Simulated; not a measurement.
# CaH2O2: the cost of one run

Program: an electronic-structure code. Level of theory: DFT PBE+D3(BJ), scalar-relativistic, plane waves, PAW. These are calculated values, not measurements.

2 further runs of the same task are left out: 2 set aside as unsound or not needed.

## Step 1: Starting point

It takes space group P-3m1 (No. 164, trigonal). Conventional cell: a = 3.589 Å, b = 3.589 Å, c = 4.911 Å, α = 90.00°, β = 90.00°, γ = 120.00°. Ca (site symmetry -3m) has 6 O at 2.37 Å as nearest neighbours. H (site symmetry 3m) has 1 O at 0.95 Å as nearest neighbours. O (site symmetry 3m) has 1 H at 0.95 Å as nearest neighbours.

Coordinates:

```
Ca H O
1.0
     3.58900    0.00000    0.00000
    -1.79450    3.10817    0.00000
     0.00000    0.00000    4.91100
Ca H O
1 2 2
Direct
  0.00000 0.00000 0.00000
  0.33333 0.66667 0.57150
  0.66667 0.33333 0.42850
  0.33333 0.66667 0.76590
  0.66667 0.33333 0.23410
```

Source of the structure: the Crystallography Open Database.

(A quick probe on a coarse mesh, which set the mesh and smearing, is not shown.)

## Step 3: Rough relaxation on the coarse mesh

Input file input.yaml:

```yaml
crystal:
  lattice:
    - [3.589, 0.0, 0.0]
    - [-1.7945, 3.1081651742, 0.0]
    - [0.0, 0.0, 4.911]
  atoms:
    - { symbol: Ca, position: [0.0, 0.0, 0.0] }
    - { symbol: H, position: [0.3333333333, 0.6666666667, 0.5715] }
    - { symbol: H, position: [0.6666666667, 0.3333333333, 0.4285] }
    - { symbol: O, position: [0.3333333333, 0.6666666667, 0.7659] }
    - { symbol: O, position: [0.6666666667, 0.3333333333, 0.2341] }
basis:
  ecutwfc: 420
kpoints:
  mp_grid: { grid: [6, 6, 4] }
hamiltonian:
  xc: pbe
  dispersion: d3bj
scf:
  occupations: { method: gaussian, width: 0.1 }
output:
  forces: true
  stress: true
  eigenvalues: true
relax:
  adjacent_minimum: "off"
  f_tol: 0.05
  max_steps: 70
  cell: { stress_tol: 0.5 }
```

Run with:

```console
$ dft run input.yaml --threads 2 --pin off --max-ram 5120MiB --backend cpu --events-out ev --progress --plain --runs-dir out
```

What time and memory should one allow on 2 threads of Intel Xeon Platinum 8259CL at 2.50GHz (Skylake/Cascade Lake), shared host?

About 4.7 s, with a peak of 0.39 GiB.
